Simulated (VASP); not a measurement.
Set up this calculation in VASP 6.6.1, as the native input.

| Quantity | Value |
| --- | --- |
| Task | single point |
| Functional | PBE |
| Potentials or basis | VASP PAW PBE potentials, release 64 (Pd) |
| Cutoff | 520 eV |
| k mesh | 6 × 6 × 6 |
| Occupations | gaussian, width 0.1 eV |
| Spin | no spin polarisation |
| Dipole correction | no |
| Further INCAR settings | ALGO = Normal; EDIFF = 1e-06; NBANDS = 17 |

The structure of Pd lies in POSCAR:

```
Pd
1.0
    0.0000000000      2.5031675791      3.9727266622
    1.7558576501      0.0000000000      3.9727266622
    1.7558576501      2.5031675791      0.0000000000
Pd
2
Direct
    0.0871000000      0.0871000000      0.9129000000
    0.9129000000      0.9129000000      0.0871000000
```

The cell was built by a generator and needn't be a form met in nature.

These files were run (other wordings do the same):

INCAR

```
PREC = Accurate
ENCUT = 520
EDIFF = 1E-6
ISMEAR = 0
SIGMA = 0.1
LREAL = F
LASPH = T
NELM = 100
ALGO = Normal
ISIF = 2
LWAVE = F
LCHARG = T
GGA = PE
LELF = T
LVHAR = T
NBANDS = 17
```

KPOINTS

```
Automatic mesh
0
Gamma
  6 6 6
```

Potentials or basis: VASP PAW PBE potentials, release 64 (Pd).

Launch:

```bash
$ cat potpaw_PBE.64/Pd/POTCAR > POTCAR
$ mpirun -np 1 vasp_std > vasp.out
```

Results of the run:

```json
{"Pressure": "55.1 GPa", "Largest force": "30.449 eV/Å", "Band gap on the k mesh": "none (metal or under the smearing width)"}
```

Caveat: the k mesh is coarse (spacing up to 0.39 Å⁻¹), so the values aren't converged; the pressure on the cell as given is tens of GPa; forces of over 1 eV/Å show positions far from the minimum, so gaps and moduli don't describe the material at rest.

It took 10 s on 1 thread of Intel(R) Xeon(R) 6975P-C (Granite Rapids) (shared host), peak memory 0.18 GiB.
